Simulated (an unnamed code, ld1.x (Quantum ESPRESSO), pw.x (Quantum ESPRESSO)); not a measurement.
# Equation-of-state test of one TM potential (W (Z = 74))

ld1.x (Quantum ESPRESSO) 7.5 input, shortened:

```
&input
   title='W', zed=74., rel=1, dft='PBE', iswitch=3,
   config='[Xe] 4f14 5d4 6s2 6p0'
 /
 &inputp
   pseudotype=2, tm=.true., lloc=-2, rcloc=2.65,
   nlcc=.false.
 /
3
6S  1  0   2.00   0.00  2.30  2.30  0.0
6P  2  1   0.00   0.00  3.10  3.10  0.0
5D  3  2   4.00   0.00  2.55  2.55  0.0
 &test
   configts(1)='5d4 6s2 6p0'
 /
```

Atomic tests: cutoffs needed: 30 Ry and 35 Ry (the cutoffs (Ry, on a coarse ladder) from which the occupation-weighted sum of valence levels, in a spherical-Bessel basis at the reference potential, stays within 10 and 1 mRy of its value at 400 Ry); ghost test: no extra level below or beside the all-electron valence levels (s, p, d, f tested) (spherical-Bessel basis up to 400 Ry, 20 bohr box); largest excitation error: +104 meV (all-electron minus pseudo) for 5d3 6s0 6p0, out of 7 test configurations.

Crystal test: bcc W in pw.x 7.5, no spin, 14³ k-points, Fermi–Dirac smearing 0.01 Ry, cutoffs 45/180 Ry. The reference is all-electron LAPW (unnamed code) with the same functional, mesh and smearing; V0 and B0 come from Birch–Murnaghan fits to the pressures at five volumes. Errors are pseudo minus all-electron; Δ is the rms difference of the E(V) curves that follow from these fits, minima aligned, over ±6 % about the mean V0. Mesh and smearing are coarse, so the numbers serve the comparison and aren't converged zero-temperature values; the lattice is a test structure that the element need not adopt.

```tsv
V (Å³/atom)	P all-electron (GPa)	P pseudo (GPa)
15.323	17.51	21.14
15.727	8.35	11.98
16.130	0.30	3.89
16.533	-6.79	-3.26
16.936	-13.02	-9.55
```

All-electron: a0 = 3.184 Å (V0 = 16.15 Å³/atom), B0 = 300.6 GPa.

Pseudopotential: mean pressure error (GPa): +3.57; a0 (Å): 3.197; a0 error (%): +0.41; B0 error (%): -4.2; Δ (meV/atom): 12.6. The largest radius (3.10 bohr) exceeds half the bond length (2.60 bohr), so the spheres overlap, which is one possible source of error among others.

**Question.** At the middle volume, how do free energy and pressure move when the wave cutoff is lowered (ecutrho kept at four times it)?

**Answer.**

```
cutoff (Ry)  shift of F (meV/atom)  shift of P (GPa)
         20                 +742.2            -33.96
         27                  +42.9             -3.42
         36                   +2.7             +0.12
```

The run at the middle volume (104 k-points, 8 iterations) took about 7.7 s on one core of a shared host (Neoverse-V1, 32 threads, 247 GiB, load 28).
